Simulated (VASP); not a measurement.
# GeSe2 (P4_2/nmc) in VASP: elastic constants with PBE

Aim: the elastic constants of GeSe2 with PBE.

Program: VASP 6.6.1. These are calculated values, not measurements. Logs are shortened: lines on timing, memory, paths and dates and some standing lists are left out, and cuts for length are marked.

## 1. The structure

It takes space group P4_2/nmc (No. 137, tetragonal). Conventional cell: a = 3.729 Å, b = 3.729 Å, c = 12.289 Å, α = 90.00°, β = 90.00°, γ = 90.00°. Ge (site symmetry -4m2) is surrounded by 4 Se at 2.41 Å. Se (site symmetry 2mm) is surrounded by 2 Ge at 2.41 Å.

The cell was built by a generator and needn't be a form met in nature.

## 2. Elastic constants, PBE

Input file POSCAR:

```
GeSe2
1.0
    3.7289200000      0.0000000000      0.0000000000
    0.0000000000      3.7289200000      0.0000000000
    0.0000000000      0.0000000000     12.2894100000
Ge Se
2 4
Direct
    0.0000000000      0.0000000000      0.5000000000
    0.5000000000      0.5000000000      0.0000000000
    0.0000000000      0.5000000000      0.3751320000
    0.5000000000      0.0000000000      0.6248680000
    0.0000000000      0.5000000000      0.8751320000
    0.5000000000      0.0000000000      0.1248680000
```

Input file INCAR.step1:

```
SYSTEM = GeSe2
PREC = Accurate ; ENCUT = 520
EDIFF = 1E-8 ; ISMEAR = 0
SIGMA = 0.1 ; LREAL = .False.
LASPH = .True. ; NELM = 60
ALGO = Normal ; ISIF = 3
LWAVE = .False. ; LCHARG = .False.
GGA = PE ; KPAR = 8
IBRION = 2 ; NSW = 40
EDIFFG = -0.002
```

Input file INCAR.step2:

```
SYSTEM = GeSe2
PREC = Accurate ; ENCUT = 520
EDIFF = 1E-8 ; ISMEAR = 0
SIGMA = 0.1 ; LREAL = .False.
LASPH = .True. ; NELM = 60
ALGO = Normal ; ISIF = 3
LWAVE = .False. ; LCHARG = .False.
GGA = PE ; KPAR = 8
IBRION = 6 ; NFREE = 2
POTIM = 0.015 ; NSW = 1
```

Input file KPOINTS:

```
regular mesh
0
Gamma
  8 8 4
  0 0 0
```

Potentials or basis: VASP PAW PBE potentials, release 64 (Ge_d, Se).

On the command line:

```
$ cat potpaw_PBE.64/Ge_d/POTCAR potpaw_PBE.64/Se/POTCAR > POTCAR
$ cp INCAR.step1 INCAR
$ mpirun -np 8 vasp_std > vasp.out
$ cp CONTCAR POSCAR
$ cp INCAR.step2 INCAR
$ mpirun -np 8 vasp_std > vasp.out
```

OUTCAR:

```text
SYSTEM = GeSe2
   PREC = Accurate
   ENCUT = 520
   EDIFF = 1E-8
   ISMEAR = 0
   LREAL = .False.
   LASPH = .True.
   NELM = 60
   ISIF = 3
   GGA = PE
   IBRION = 6
   NFREE = 2
   POTIM = 0.015
   NSW = 1

 ion  position               nearest neighbor table
   1  0.000  0.000  0.500-   3 2.41   4 2.41   3 2.41   4 2.41
   2  0.500  0.500  0.000-   5 2.41   6 2.41   6 2.41   5 2.41
   3  0.000  0.500  0.376-   1 2.41   1 2.41
   4  0.500  0.000  0.624-   1 2.41   1 2.41
   5  0.000  0.500  0.876-   2 2.41   2 2.41
   6  0.500  0.000  0.124-   2 2.41   2 2.41

  LATTYP: Found a simple tetragonal cell.
 ALAT       =     3.7273490790
 C/A-ratio  =     3.3208766159

  Lattice vectors:

 A1 = (   3.7273490790,   0.0000000000,   0.0000000000)
 A2 = (   0.0000000000,   3.7273490790,   0.0000000000)
 A3 = (   0.0000000000,   0.0000000000,  12.3780663959)

Analysis of symmetry for initial positions (statically):
=====================================================================
 Subroutine PRICEL returns:
 Original cell was already a primitive cell.

 Routine SETGRP: Setting up the symmetry group for a
 simple tetragonal supercell.

 Subroutine GETGRP returns: Found 16 space group operations
 (whereof  8 operations were pure point group operations)
 out of a pool of 16 trial point group operations.

The static configuration has the point symmetry D_2d.
 The point group associated with its full space group is D_4h.

Analysis of symmetry for dynamics (positions and initial velocities):
=====================================================================
 Subroutine PRICEL returns:
 Original cell was already a primitive cell.

 Routine SETGRP: Setting up the symmetry group for a
 simple tetragonal supercell.

 Subroutine GETGRP returns: Found 16 space group operations
 (whereof  8 operations were pure point group operations)
 out of a pool of 16 trial point group operations.

The dynamic configuration has the point symmetry D_2d.
 The point group associated with its full space group is D_4h.

 Subroutine INISYM returns: Found 16 space group operations
 (whereof  8 operations are pure point group operations),
 and found     1 'primitive' translations

----------------------------------------------------------------------------------------

                                     Primitive cell

  volume of cell :     171.9701

  direct lattice vectors                    reciprocal lattice vectors
     3.727349079  0.000000000  0.000000000     0.268287187  0.000000000  0.000000000
     0.000000000  3.727349079  0.000000000     0.000000000  0.268287187  0.000000000
     0.000000000  0.000000000 12.378066396     0.000000000  0.000000000  0.080788062

  length of vectors
     3.727349079  3.727349079 12.378066396     0.268287187  0.268287187  0.080788062

  position of ions in fractional coordinates (direct lattice)
     0.000000000  0.000000000  0.500000000
     0.500000000  0.500000000  0.000000000
     0.000000000  0.500000000  0.376024556
     0.500000000  0.000000000  0.623975444
     0.000000000  0.500000000  0.876024556
     0.500000000  0.000000000  0.123975444

[... 131 lines left out ...]
  energy without entropy =      -24.31631498  energy(sigma->0) =      -24.31687254

------------------------ aborting loop because EDIFF is reached ----------------------------------------

  FORCE on cell =-STRESS in cart. coord.  units (eV):
  Direction    XX          YY          ZZ          XY          YZ          ZX
  --------------------------------------------------------------------------------------
  -------------------------------------------------------------------------------------
  Total        0.0071728      0.0071728     -0.0031638      0.0000000      0.0000000      0.0000000
  in kB        0.0668261      0.0668261     -0.0294758      0.0000000      0.0000000      0.0000000
  external PRESSURE =       0.0347255 kB  Pullay stress =       0.0000000 kB
[... 101 lines left out ...]
  FREE ENERGIE OF THE ION-ELECTRON SYSTEM (eV)
  ---------------------------------------------------
  free  energy   TOTEN  =       -24.3034463535 eV

  energy  without entropy=      -24.3023762201  energy(sigma->0) =      -24.30291129

[... ionic steps 4 to 20 ...]

--------------------------------------- Ionic step       21  -------------------------------------------

 number of electron      51.9999994 magnetization

------------------------ aborting loop because EDIFF is reached ----------------------------------------
[... 75 lines left out ...]
--------------------------------------- Ionic step       23  -------------------------------------------

 number of electron      51.9999993 magnetization

 Free energy of the ion-electron system (eV)
  ---------------------------------------------------
  ext. energy  EPLUGINS =         0.00000000
  ---------------------------------------------------
  free energy    TOTEN  =       -24.31623711 eV

  energy without entropy =      -24.31510140  energy(sigma->0) =      -24.31566925

 E-fermi :   2.4414     XC(G=0):  -8.5808

 val. band max:        2.3972624154   @ k =   0.0000   0.0000   0.0000
 cond. band min:       2.6543696519   @ k =   0.0000   0.0000   0.2500
 fundamental gap:      0.2571072365
 Fermi energy:         2.4414306918

 k-point     1 :       0.0000    0.0000    0.0000
  band No.  band energies     occupation
      1     -23.0301      2.00000
      2     -23.0257      2.00000
      3     -23.0256      2.00000
      4     -23.0253      2.00000
      5     -23.0205      2.00000
      6     -23.0192      2.00000
[... 805 lines left out ...]
     30       5.7684      0.00000
     31       6.3531      0.00000

 [... further k-points ...]

------------------------ aborting loop because EDIFF is reached ----------------------------------------

  FORCE on cell =-STRESS in cart. coord.  units (eV):
  Direction    XX          YY          ZZ          XY          YZ          ZX
  --------------------------------------------------------------------------------------
  -------------------------------------------------------------------------------------
  Total       -0.0001882     -0.1222512     -0.2580246      0.0000000      0.0000000      0.0000000
  in kB       -0.0017529     -1.1389662     -2.4039131      0.0000000      0.0000000      0.0000000
  external PRESSURE =      -1.1815441 kB  Pullay stress =       0.0000000 kB
[... 21 lines left out ...]
  FREE ENERGIE OF THE ION-ELECTRON SYSTEM (eV)
  ---------------------------------------------------
  free  energy   TOTEN  =       -24.3162371075 eV

  energy  without entropy=      -24.3151014008  energy(sigma->0) =      -24.31566925

 INTERNAL STRAIN TENSORS FROM STRAINED CELLS
 ============================================

 INTERNAL STRAIN TENSOR FOR ION    1 for displacements in x,y,z  (eV/Angst):
          X           Y           Z          XY          YZ          ZX
  --------------------------------------------------------------------------------
  x     0.00000     0.00000     0.00000     0.00000     0.00000     8.38999
  y     0.00000     0.00000     0.00000    -0.00000    -8.39227     0.00000
  z     9.50046    -9.50026     0.00000    -0.00003     0.00017    -0.00031

 INTERNAL STRAIN TENSORS FROM DISPLACED ATOMS
 ============================================

 INTERNAL STRAIN TENSOR FOR ION    1 for displacements in x,y,z  (eV/Angst):
          X           Y           Z          XY          YZ          ZX
  --------------------------------------------------------------------------------
  x     0.00000     0.00000     0.00000     0.00000     0.00000     8.38061
  y     0.00000     0.00000     0.00000     0.00000    -8.38062     0.00000
  z     9.03659    -9.03659     0.00000     0.00000     0.00000     0.00000

 INTERNAL STRAIN TENSOR FOR ION    6 for displacements in x,y,z  (eV/Angst):
          X           Y           Z          XY          YZ          ZX
  --------------------------------------------------------------------------------
  x     0.00000     0.00000     0.00000     0.00000     0.00000    -2.37058
  y     0.00000     0.00000     0.00000     0.00000   -10.46605     0.00000
  z    -0.39674    -8.98583   -16.99384     0.00000     0.00000     0.00000

 Eigenvectors and eigenvalues of the dynamical matrix
 ----------------------------------------------------

   1 f  =    9.820155 THz    61.701855 2PiTHz  327.565121 cm-1    40.612881 meV
             X         Y         Z           dx          dy          dz
      0.000000  0.000000  6.189033    -0.000000    0.000000    0.587696
      1.863675  1.863675  0.000000    -0.000000   -0.000000   -0.587696
      0.000000  1.863675  4.654457    -0.000000   -0.000000   -0.278041
      1.863675  0.000000  7.723609     0.000000    0.000000   -0.278041
      0.000000  1.863675 10.843490     0.000000   -0.000000    0.278041
      1.863675  0.000000  1.534576     0.000000    0.000000    0.278041
[... 145 lines left out ...]
  18 f/i=    0.015177 THz     0.095362 2PiTHz    0.506262 cm-1     0.062769 meV
             X         Y         Z           dx          dy          dz
      0.000000  0.000000  6.189033     0.000000    0.000000    0.395934
      1.863675  1.863675  0.000000     0.000000    0.000000    0.395934
      0.000000  1.863675  4.654457     0.000000    0.000000    0.414268
      1.863675  0.000000  7.723609     0.000000    0.000000    0.414268
      0.000000  1.863675 10.843490     0.000000    0.000000    0.414268
      1.863675  0.000000  1.534576     0.000000    0.000000    0.414268

--------------------------------------------------------------------------------------------------------

 ELASTIC MODULI CONTR FROM IONIC RELAXATION (kBar)
 Direction    XX          YY          ZZ          XY          YZ          ZX
 --------------------------------------------------------------------------------
 XX        -154.2405      5.3284   -269.7120      0.0000     -0.0000      0.0000
 YY           5.3284   -154.2405   -269.7120      0.0000      0.0000     -0.0000
 ZZ        -269.7120   -269.7120   -977.0132      0.0000      0.0000     -0.0000
 XY           0.0000      0.0000      0.0000      0.0000      0.0000      0.0000
 YZ          -0.0000      0.0000      0.0000      0.0000   -363.4410     -0.0000
 ZX           0.0000     -0.0000     -0.0000      0.0000      0.0000   -363.4408
 --------------------------------------------------------------------------------

 TOTAL ELASTIC MODULI (kBar)
 Direction    XX          YY          ZZ          XY          YZ          ZX
 --------------------------------------------------------------------------------
 XX         954.5775     -3.2111     47.3967      0.0000     -0.0000      0.0000
 YY          -3.2111    954.5775     47.3967      0.0000      0.0000     -0.0000
 ZZ          47.3967     47.3967     56.9015      0.0000      0.0000     -0.0000
 XY           0.0000      0.0000      0.0000      4.6852      0.0000      0.0000
 YZ          -0.0000      0.0000      0.0000      0.0000     22.0089     -0.0000
 ZX           0.0000     -0.0000     -0.0000      0.0000      0.0000     22.0087
 --------------------------------------------------------------------------------
```

Wall time 13 min (8 MPI ranks of AMD EPYC 9R45 (Zen 5), shared host); peak memory 0.87 GiB.

What came out:

```yaml
Relaxed_volume: 28.66 Å³/atom
Relaxed_cell: a = 3.727 Å, b = 3.727 Å, c = 12.378 Å, α = 90.00°, β = 90.00°, γ = 90.00°
Space_group_after_relaxing_to_0.05_Å: P4_2/nmc (No. 137)
Voigt_bulk_modulus: 24 GPa
Highest_phonon_frequency_at_Γ_LO-TO_splitting_left_out: 328 cm⁻¹
```

The path:
```tsv
step	energy change (eV)	largest force (eV/Å)	pressure (GPa)	volume (Å³)
1	0.0000	0.0047	0.00	170.88
2	0.0000	0.0041	0.01	170.89
3	0.0000	0.0023	0.02	170.92
4	0.0000	0.0012	0.04	170.99
5	-0.0001	0.0085	0.08	171.11
6	-0.0001	0.0058	0.06	171.06
7	-0.0001	0.0057	0.06	171.07
8	-0.0001	0.0054	0.06	171.09
9	-0.0001	0.0049	0.06	171.12
10	-0.0001	0.0038	0.06	171.17
11	-0.0001	0.0017	0.05	171.29
12	-0.0001	0.0024	0.03	171.52
13	-0.0001	0.0107	-0.01	171.99
14	-0.0001	0.0067	0.01	171.77
15	-0.0002	0.0054	0.01	171.82
16	-0.0002	0.0016	0.00	171.97
```

Final structure:
```cif
data_structure
_symmetry_space_group_name_H-M 'P 1'
_symmetry_Int_Tables_number 1
_cell_length_a 3.7273
_cell_length_b 3.7273
_cell_length_c 12.3781
_cell_angle_alpha 90.000
_cell_angle_beta 90.000
_cell_angle_gamma 90.000
_cell_volume 171.97
loop_
_atom_site_label
_atom_site_type_symbol
_atom_site_fract_x
_atom_site_fract_y
_atom_site_fract_z
_atom_site_occupancy
Ge1 Ge 0.00000 0.00000 0.50000 1
Ge2 Ge 0.50000 0.50000 0.00000 1
Se1 Se 0.00000 0.50000 0.37602 1
Se2 Se 0.50000 0.00000 0.62398 1
Se3 Se 0.00000 0.50000 0.87602 1
Se4 Se 0.50000 0.00000 0.12398 1
```

Phonon frequencies in cm⁻¹ (negative: imaginary):
```csv
q point,frequencies
"(0.000, 0.000, 0.000)",-1 0 0 14 14 23 69 69 77 77 195 197 213 213 215 215 326 328
```

Elastic tensor in Voigt notation (GPa, in the Cartesian axes of the cell as first typed):
```
95  0  5  0  0  0
 0 95  5  0  0  0
 5  5  6  0  0  0
 0  0  0  2  0  0
 0  0  0  0  2  0
 0  0  0  0  0  0
```

Clamped-ion elastic tensor (GPa):
```
111  -1  32   0   0   0
 -1 111  32   0   0   0
 32  32 103   0   0   0
  0   0   0  39   0   0
  0   0   0   0  39   0
  0   0   0   0   0   0
```

Caveat: this functional lacks dispersion, which binds the layers, so the pressure and a relaxed spacing across them are unreliable.
